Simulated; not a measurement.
Level of theory: DFT PBE, scalar-relativistic, plane waves, PAW. Cutoff 420 eV, Γ-centred meshes of about 0.25 Å⁻¹ or finer for metals and 0.3 Å⁻¹ for insulators (2π included), Gaussian smearing. No spin polarisation.

All energies are static (0 K, no zero-point motion).

Compare these two cells of La3Hf2O3, each relaxed at this level.

A. Space group R-3m (No. 166), trigonal, a = 6.840 Å, c = 12.396 Å. La is surrounded by 4 O at 2.86 Å, 2 Hf at 3.36 Å, 4 La at 3.42 Å and 4 Hf at 3.70 Å; Hf is surrounded by 3 O at 2.08 Å, 1 Hf at 2.84 Å, 3 La at 3.36 Å and 6 La at 3.70 Å; O is surrounded by 2 Hf at 2.08 Å and 4 La at 2.86 Å.

B. Space group R3m (No. 160), trigonal, a = 7.420 Å, c = 11.301 Å. La is surrounded by 3 O at 2.41–2.53 Å, 1 Hf at 2.99 Å, 1 Hf at 3.40 Å, 2 La at 3.52 Å, 2 Hf at 3.85 Å, 2 La at 3.90 Å and 2 Hf at 4.12 Å; Hf on its first site is surrounded by 1 Hf at 2.84 Å, 3 La at 2.99 Å, 9 O at 3.76–3.77 Å and 6 La at 4.12 Å; around Hf on its second site lie 3 O at 2.09 Å, 1 Hf at 2.84 Å, 3 La at 3.40 Å and 6 La at 3.85 Å; O has 1 Hf at 2.09 Å and 3 La at 2.41–2.53 Å.

Question: Which is lower in energy, and by how much?

Answer: A is lower, by 256 meV/atom. A has space group R-3m (No. 166), 20.9 Å³/atom and no gap on its mesh; B has space group R3m (No. 160), 22.5 Å³/atom and no gap. Counting O atoms around Hf and La (those within 1.25 times the shortest such distance or 1.15 times the sum of covalent radii, 1.27 where that leaves under three; the shortest distance is added where it exceeds 1.18 times the sum of covalent radii; a slash parts the counts of unlike sites), A has La 4, Hf 3 and B has La 3, Hf 3/9 from 3.8 Å. The denser one is the lower, and pressure would at first widen the difference. Both come from trial cells of a structure search.

These runs have no spin–orbit coupling, which can matter for Hf. In R-3m, R3m an odd number of electrons in the primitive cell allows no gap without spin; a larger cell or a magnetic state could open one. A magnetic state wasn't ruled out in cells without spin, among them R-3m, R3m. Cells relaxed within their symmetry can be saddle points.

Wall time of the runs, where recorded: PBE cell relaxation (2 runs, 8 atoms), 3 to 7.3 min each on one thread; PBE phonon run, 6.6 min on 3 threads. They ran on Arm Neoverse V2. Launch command of the longest: `dft run input.yaml --threads 1 --pin off --max-ram 2560MiB --backend cpu --events-out ev --progress --plain --runs-dir out`. This isn't a like-for-like benchmark. The hosts were shared, and the program was a development build.
